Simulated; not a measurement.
The system is SnS.

```
CELL_PARAMETERS angstrom
3.66318 0.00000 0.00000
0.00000 3.66318 0.00000
0.00000 0.00000 3.66318
ATOMIC_POSITIONS crystal
Sn 0.00000 0.00000 0.00000
S 0.50000 0.50000 0.50000
```

The cell was built by a generator and needn't be a form met in nature.

| Quantity | Value |
| --- | --- |
| Program | unnamed code |
| Task | relaxation of cell and atoms |
| Functional | HSE03 |
| Potentials or basis | built-in PAW |
| Cutoff | 420 eV (not typed: the program's choice for these potentials) |
| k mesh | 4 × 4 × 4 |
| Occupations | fermi-dirac, width 0.05 eV |
| Spin | no spin polarisation |

At the start: volume 24.58 Å³/atom.

Where does the relaxation end?

It ends after 5 steps and the volume is 22.02 Å³/atom (-10.4 %); space group Pm-3m (No. 221, to 0.05 Å).

Step by step:
```csv
step,energy change (eV),largest force (eV/Å),volume (Å³)
1,0.0000,0.0000,49.16
2,-0.0984,0.0000,42.79
3,-0.1056,0.0000,44.28
4,-0.1060,0.0000,44.04
5,-0.1050,0.0000,44.04
```

Final structure:
```
Sn S
1.0
     3.53145    0.00000    0.00000
     0.00000    3.53145    0.00000
     0.00000    0.00000    3.53145
Sn S
1 1
Cartesian
  0.0000 0.0000 0.0000
  1.7657 1.7657 1.7657
```

Caveat: the k mesh is coarse (spacing up to 0.43 Å⁻¹), so the values aren't converged, least of all with exact exchange; the plane-wave basis is chosen anew once the cell has moved, so the energies of steps on either side of that aren't comparable; the PAW data sets come from PBE, with cores solved anew for the run's functional, which leaves a small shift of forces and pressure.

A run of the HSE03 cell relaxation behind this (2 atoms in its input) took 37 s (wall time) on 2 threads of Arm Neoverse V1, with a peak memory of 0.71 GiB. Launch command: `dft run input.yaml --threads 2 --pin off --max-ram 5632MiB --backend cpu --events-out ev --progress --plain --runs-dir out`. The host was shared, so the time is rough. The program was a development build.
